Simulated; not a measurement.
# Calculated with an electronic-structure code: GaSiTe2, relaxation

The command:

```bash
dft run input.yaml --threads 2 --pin off --max-ram 3584MiB --backend cpu --events-out ev --progress --plain --runs-dir out
```

The input file (plane waves):

```yaml
crystal:
  lattice:
    - [0.00249793, -0.13995295, 6.64380721]
    - [4.07164645, -4.15787045, 3.40935564]
    - [3.98203774, 4.07075867, -3.40628878]
  atoms:
    - { symbol: Ga, position: [0.728233, 0.477783, 0.48129] }
    - { symbol: Ga, position: [0.265055, 0.506492, 0.517578] }
    - { symbol: Te, position: [0.666662, 0.503444, 0.832448] }
    - { symbol: Te, position: [0.158719, 0.178794, 0.506756] }
    - { symbol: Te, position: [0.293754, 0.502967, 0.133678] }
    - { symbol: Te, position: [0.850393, 0.797989, 0.512225] }
    - { symbol: Si, position: [0.308502, 0.965256, 0.035269] }
    - { symbol: Si, position: [0.749594, 0.988161, 0.957748] }
kpoints:
  mp_grid: { grid: [4, 3, 3], shift: [0.0, 0.5, 0.5] }
magnetization:
  spin_polarized: false
scf:
  occupations: { method: fermi_dirac }
  lower_state_search: "off"
hamiltonian:
  pseudopotentials: { kind: paw }
  xc: r2scan
basis:
  ecutwfc: 500
  fft_grid_basis: typed
relax:
  max_steps: 40
output:
  forces: true
  stress: true
  eigenvalues: true
  populations: true
  elf: true
  write_potential: true
  volumetric_format: npy
  dos:
    e_range: [-12, 8]
    de: 0.05
    projected: { site_lists: { Ga: [Ga], Si: [Si], Te: [Te] } }
  bader: false
checkpoint:
  read: saved_state
```

Origin of the cell: a known structure type with other elements, at an estimated volume, so it need not be a known compound.

The smearing width isn't typed, so it takes its default of 0.1 eV.

The saved state is a converged single point of the same cell.

Steps:

```json
{"step": "1", "ΔF (meV/atom)": "0.0", "max force component (eV/Å)": "2.500", "SCF iterations": "7", "step was": "accepted"}
{"step": "2", "ΔF (meV/atom)": "-146.0", "max force component (eV/Å)": "0.995", "SCF iterations": "7", "step was": "accepted"}
{"step": "3", "ΔF (meV/atom)": "-207.2", "max force component (eV/Å)": "1.219", "SCF iterations": "6", "step was": "accepted"}
{"step": "4", "ΔF (meV/atom)": "-256.6", "max force component (eV/Å)": "1.281", "SCF iterations": "6", "step was": "accepted"}
{"step": "5", "ΔF (meV/atom)": "-302.2", "max force component (eV/Å)": "0.863", "SCF iterations": "7", "step was": "accepted"}
{"step": "6", "ΔF (meV/atom)": "-306.8", "max force component (eV/Å)": "1.991", "SCF iterations": "6", "step was": "accepted"}
{"step": "7", "ΔF (meV/atom)": "-343.3", "max force component (eV/Å)": "0.358", "SCF iterations": "6", "step was": "accepted"}
{"step": "8", "ΔF (meV/atom)": "-368.6", "max force component (eV/Å)": "0.528", "SCF iterations": "7", "step was": "accepted"}
{"step": "9", "ΔF (meV/atom)": "-391.2", "max force component (eV/Å)": "0.536", "SCF iterations": "6", "step was": "accepted"}
{"step": "10", "ΔF (meV/atom)": "-401.9", "max force component (eV/Å)": "0.116", "SCF iterations": "6", "step was": "accepted"}
{"step": "11", "ΔF (meV/atom)": "-402.5", "max force component (eV/Å)": "0.094", "SCF iterations": "8", "step was": "accepted"}
{"step": "12", "ΔF (meV/atom)": "-402.7", "max force component (eV/Å)": "0.010", "SCF iterations": "6", "step was": "accepted"}
{"step": "13", "ΔF (meV/atom)": "-402.7", "max force component (eV/Å)": "0.010", "SCF iterations": "4", "step was": "accepted"}
```

Step 1, with forces in eV/Å:

```xyz
8
Lattice="0.002 -0.140 6.644 4.072 -4.158 3.409 3.982 4.071 -3.406" Properties=species:S:1:pos:R:3:forces:R:3 pbc="T T T" step=1
Ga    3.864   -0.129    4.828    0.378   -0.683    0.058
Ga    4.124   -0.036    1.725   -2.254   -0.396   -0.453
Te    5.366    1.202    3.310    2.183    2.016    0.738
Te    2.746    1.297   -0.062   -1.927    1.832    1.189
Te    2.581   -1.588    3.211   -0.423   -0.506   -0.261
Te    5.291   -1.352    6.626    2.205   -2.500   -1.853
Si    4.071   -3.913    5.220    0.050    0.263    0.554
Si    7.839   -0.315    5.087   -0.212   -0.026    0.029
```

Step 2, with forces in eV/Å:

```xyz
8
Lattice="0.002 -0.140 6.644 4.072 -4.158 3.409 3.982 4.071 -3.406" Properties=species:S:1:pos:R:3:forces:R:3 pbc="T T T" step=2
Ga    3.878   -0.137    4.855    0.222   -0.057    0.261
Ga    4.067   -0.055    1.684   -0.772   -0.157   -0.375
Te    5.448    1.281    3.314    0.790    0.538   -0.146
Te    2.627    1.401   -0.015   -0.630    0.585    0.340
Te    2.556   -1.618    3.204   -0.092   -0.182   -0.013
Te    5.406   -1.491    6.552    0.721   -0.995   -0.655
Si    4.071   -3.901    5.258    0.053    0.389    0.716
Si    7.830   -0.313    5.092   -0.291   -0.123   -0.128
```

Step 3, with forces in eV/Å:

```xyz
8
Lattice="0.002 -0.140 6.644 4.072 -4.158 3.409 3.982 4.071 -3.406" Properties=species:S:1:pos:R:3:forces:R:3 pbc="T T T" step=3
Ga    3.942   -0.119    4.861    0.157    0.051    0.164
Ga    4.012   -0.077    1.624   -0.454   -0.106   -0.202
Te    5.500    1.301    3.232    0.448    0.231   -0.187
Te    2.569    1.432   -0.034   -0.136    0.236    0.080
Te    2.577   -1.635    3.225    0.025   -0.068   -0.126
Te    5.467   -1.559    6.527    0.167   -0.574   -0.338
Si    4.046   -3.840    5.447   -0.119    0.318    1.219
Si    7.770   -0.337    5.063   -0.089   -0.088   -0.609
```

Step 4, with forces in eV/Å:

```xyz
8
Lattice="0.002 -0.140 6.644 4.072 -4.158 3.409 3.982 4.071 -3.406" Properties=species:S:1:pos:R:3:forces:R:3 pbc="T T T" step=4
Ga    3.977   -0.108    4.862    0.137    0.052    0.098
Ga    3.978   -0.089    1.590   -0.247   -0.122   -0.113
Te    5.535    1.313    3.184    0.092    0.164   -0.104
Te    2.547    1.453   -0.046    0.093    0.055   -0.039
Te    2.588   -1.646    3.230    0.114    0.085   -0.171
Te    5.485   -1.609    6.510   -0.115   -0.174   -0.027
Si    4.018   -3.798    5.636   -0.165    0.013    1.281
Si    7.753   -0.350    4.979    0.091   -0.073   -0.924
```

Step 5, with forces in eV/Å:

```xyz
8
Lattice="0.002 -0.140 6.644 4.072 -4.158 3.409 3.982 4.071 -3.406" Properties=species:S:1:pos:R:3:forces:R:3 pbc="T T T" step=5
Ga    4.004   -0.097    4.864    0.170   -0.028    0.031
Ga    3.955   -0.090    1.568   -0.097   -0.154   -0.034
Te    5.546    1.329    3.152   -0.227    0.148    0.018
Te    2.542    1.467   -0.059    0.137   -0.021   -0.058
Te    2.600   -1.646    3.229    0.167    0.262   -0.112
Te    5.484   -1.637    6.509   -0.332    0.113    0.168
Si    3.991   -3.796    5.828   -0.064   -0.150    0.850
Si    7.760   -0.364    4.853    0.247   -0.171   -0.863
```

Step 6, with forces in eV/Å:

```xyz
8
Lattice="0.002 -0.140 6.644 4.072 -4.158 3.409 3.982 4.071 -3.406" Properties=species:S:1:pos:R:3:forces:R:3 pbc="T T T" step=6
Ga    4.029   -0.079    4.877    0.197   -0.076   -0.114
Ga    3.929   -0.082    1.553    0.033   -0.158    0.077
Te    5.519    1.365    3.132   -0.205   -0.001    0.175
Te    2.540    1.483   -0.070    0.060   -0.020    0.041
Te    2.612   -1.621    3.237    0.060    0.352    0.115
Te    5.459   -1.652    6.528   -0.348    0.235    0.237
Si    3.984   -3.822    6.011    0.051    0.716   -1.991
Si    7.811   -0.426    4.675    0.151   -1.049    1.459
```

Step 7, with forces in eV/Å:

```xyz
8
Lattice="0.002 -0.140 6.644 4.072 -4.158 3.409 3.982 4.071 -3.406" Properties=species:S:1:pos:R:3:forces:R:3 pbc="T T T" step=7
Ga    4.048   -0.053    4.898    0.239   -0.021   -0.162
Ga    3.919   -0.062    1.568    0.015   -0.119    0.126
Te    5.486    1.411    3.144   -0.027   -0.158    0.115
Te    2.540    1.509   -0.060    0.040   -0.136    0.022
Te    2.600   -1.562    3.272   -0.125    0.201    0.194
Te    5.423   -1.655    6.557   -0.201    0.262    0.165
Si    3.991   -3.812    5.903   -0.282    0.328   -0.182
Si    7.875   -0.609    4.663    0.341   -0.358   -0.278
```

Step 8, with forces in eV/Å:

```xyz
8
Lattice="0.002 -0.140 6.644 4.072 -4.158 3.409 3.982 4.071 -3.406" Properties=species:S:1:pos:R:3:forces:R:3 pbc="T T T" step=8
Ga    4.084   -0.041    4.901    0.174    0.008   -0.041
Ga    3.900   -0.068    1.604   -0.050   -0.039    0.053
Te    5.497    1.410    3.147   -0.170   -0.081    0.249
Te    2.542    1.489   -0.053   -0.011   -0.200   -0.062
Te    2.560   -1.519    3.329   -0.164    0.016    0.211
Te    5.402   -1.631    6.592   -0.061    0.088    0.078
Si    3.922   -3.727    5.863   -0.240    0.131    0.039
Si    7.975   -0.746    4.561    0.521    0.077   -0.528
```

Step 9, with forces in eV/Å:

```xyz
8
Lattice="0.002 -0.140 6.644 4.072 -4.158 3.409 3.982 4.071 -3.406" Properties=species:S:1:pos:R:3:forces:R:3 pbc="T T T" step=9
Ga    4.094   -0.051    4.928    0.146   -0.009    0.039
Ga    3.861   -0.097    1.637   -0.043    0.084    0.003
Te    5.457    1.404    3.177   -0.189   -0.074    0.247
Te    2.564    1.493   -0.039   -0.007   -0.158    0.029
Te    2.541   -1.542    3.383   -0.111   -0.031    0.077
Te    5.383   -1.636    6.627   -0.014    0.052   -0.037
Si    3.851   -3.656    5.792   -0.085    0.033    0.179
Si    8.132   -0.749    4.437    0.303    0.103   -0.536
```

Step 10, with forces in eV/Å:

```xyz
8
Lattice="0.002 -0.140 6.644 4.072 -4.158 3.409 3.982 4.071 -3.406" Properties=species:S:1:pos:R:3:forces:R:3 pbc="T T T" step=10
Ga    4.109   -0.090    4.968   -0.015    0.033   -0.051
Ga    3.846   -0.078    1.663    0.010   -0.039    0.059
Te    5.390    1.420    3.240   -0.004    0.019    0.116
Te    2.554    1.453   -0.031   -0.019    0.077   -0.025
Te    2.564   -1.587    3.393   -0.005   -0.015   -0.115
Te    5.398   -1.622    6.663    0.021   -0.079    0.027
Si    3.795   -3.564    5.778   -0.056    0.071   -0.114
Si    8.226   -0.765    4.271    0.068   -0.067    0.102
```

Step 11, with forces in eV/Å:

```xyz
8
Lattice="0.002 -0.140 6.644 4.072 -4.158 3.409 3.982 4.071 -3.406" Properties=species:S:1:pos:R:3:forces:R:3 pbc="T T T" step=11
Ga    4.082   -0.111    4.958   -0.017   -0.022    0.058
Ga    3.870   -0.058    1.676    0.016    0.023   -0.059
Te    5.388    1.432    3.290   -0.005    0.009   -0.093
Te    2.562    1.468   -0.026    0.007   -0.037    0.005
Te    2.564   -1.602    3.343    0.008   -0.007    0.094
Te    5.391   -1.637    6.660   -0.006    0.036   -0.004
Si    3.770   -3.559    5.776   -0.009    0.030    0.012
Si    8.255   -0.767    4.268    0.007   -0.032   -0.014
```

Step 13, with forces in eV/Å:

```xyz
8
Lattice="0.002 -0.140 6.644 4.072 -4.158 3.409 3.982 4.071 -3.406" Properties=species:S:1:pos:R:3:forces:R:3 pbc="T T T" step=13
Ga    4.089   -0.104    4.965   -0.002    0.003   -0.003
Ga    3.863   -0.065    1.669    0.002   -0.003    0.003
Te    5.380    1.435    3.274    0.010    0.003    0.001
Te    2.557    1.462   -0.028   -0.006    0.009   -0.003
Te    2.573   -1.604    3.360   -0.010   -0.003    0.000
Te    5.395   -1.631    6.661    0.006   -0.009    0.003
Si    3.771   -3.552    5.780    0.002    0.002    0.002
Si    8.254   -0.775    4.264   -0.002   -0.002   -0.002
```

* Free energy lowered by: 402.7 meV/atom
* Final pressure: 2.98 GPa
* Relaxation steps listed: 13

Caveats: no spin-orbit coupling, though heavy elements are present; the SCF threshold is looser than advised for a stress; the k mesh is coarse if the cell is a metal.

Time: 5.2 min on 2 threads of Intel(R) Xeon(R) Platinum 8488C (Sapphire Rapids) (shared host), peak memory 1.2 GiB, from a saved density.
